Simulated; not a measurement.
## BaThO₃ in the perovskite structure

Level of theory: DFT, r²SCAN, scalar-relativistic, no spin polarisation; plane waves to 500 eV with PAW datasets, Γ-centred 6×6×6 mesh, 0.05 eV Gaussian smearing. The datasets are the program's generated set soft_2.

```xyz
5
Lattice="4.5744 0.0000 0.0000 0.0000 4.5744 0.0000 0.0000 0.0000 4.5744" Properties=species:S:1:pos:R:3 pbc="T T T"
Ba    0.0000    0.0000    0.0000
Th    2.2872    2.2872    2.2872
O     0.0000    2.2872    2.2872
O     2.2872    2.2872    0.0000
O     2.2872    0.0000    2.2872
```

The compound is reported in the structure type of the start. The ideal cubic cell shuts out tilts of the octahedra, which such structures often take.

Cell and atoms are those of this level's equilibrium.

Elastic constants come from the stress of slightly strained cells with relaxed atoms, in GPa, Voigt order xx, yy, zz, yz, xz, xy in the Cartesian frame of the vectors above.

```
224.9  66.8  66.8   0.0   0.0   0.0
 66.8 224.9  66.8   0.0   0.0   0.0
 66.8  66.8 224.9   0.0   0.0   0.0
  0.0   0.0   0.0  41.2   0.0   0.0
  0.0   0.0   0.0   0.0  41.2   0.0
  0.0   0.0   0.0   0.0   0.0  41.2
```

Q: Work out the Voigt, Reuss and Hill moduli.

A: Voigt: K = (C11 + C22 + C33 + 2(C12 + C13 + C23))/9 = 120 GPa, G = (C11 + C22 + C33 − C12 − C13 − C23 + 3(C44 + C55 + C66))/15 = 56 GPa. Reuss, from the compliances S = C⁻¹: K = 120 GPa, G = 51 GPa. Hill means: K = 120 GPa, G = 54 GPa.

Q: And Young's modulus, Poisson's ratio, Pugh's ratio and the anisotropy?

A: E = 9KG/(3K + G) = 140 GPa, ν = (3K − 2G)/(6K + 2G) = 0.30, K/G = 2.23 (over the 1.75 that Pugh's rule, made for metals, takes as the line between brittle and ductile), universal anisotropy index 5G_V/G_R + K_V/K_R − 6 = 0.53. The eigenvalues of C are 41, 41, 41, 158, 158, 358 GPa, all positive.

Q: What sound velocities and Debye temperature follow for a polycrystal?

A: With a density of 7.240 g/cm³ (mean mass 83.5 u, 19.14 Å³/atom), K = 119.5 and G = 53.6 GPa from the unrounded constants, v_l = √((K + 4G/3)/ρ) = 5140 m/s and v_t = √(G/ρ) = 2720 m/s. The mean [(1/v_l³ + 2/v_t³)/3]^(−1/3) is 3040 m/s, and θ_D = (ħ/k_B)(6π²/V)^(1/3) v_m ≈ 340 K, with V the volume an atom. This is the low-temperature, elastic estimate.

For a cubic crystal three numbers say it all: C11 = 224.9, C12 = 66.8, C44 = 41.2 GPa. K = (C11 + 2C12)/3 = 119.5 GPa. The two shear moduli are C44 and C′ = (C11 − C12)/2 = 79.1 GPa, so Zener's ratio C44/C′ is 0.52: the crystal is stiffest along ⟨100⟩ and softest along ⟨111⟩. The Cauchy pressure C12 − C44 is 26 GPa; pair forces would make it zero if every atom sat on a centre of inversion, as here.

The equation of state, an independent route, gives B0 = 119 GPa, against 119 GPa here.

It took of the order of 3 core-minutes on a shared host.

No spin–orbit coupling, a notable omission for heavy elements.
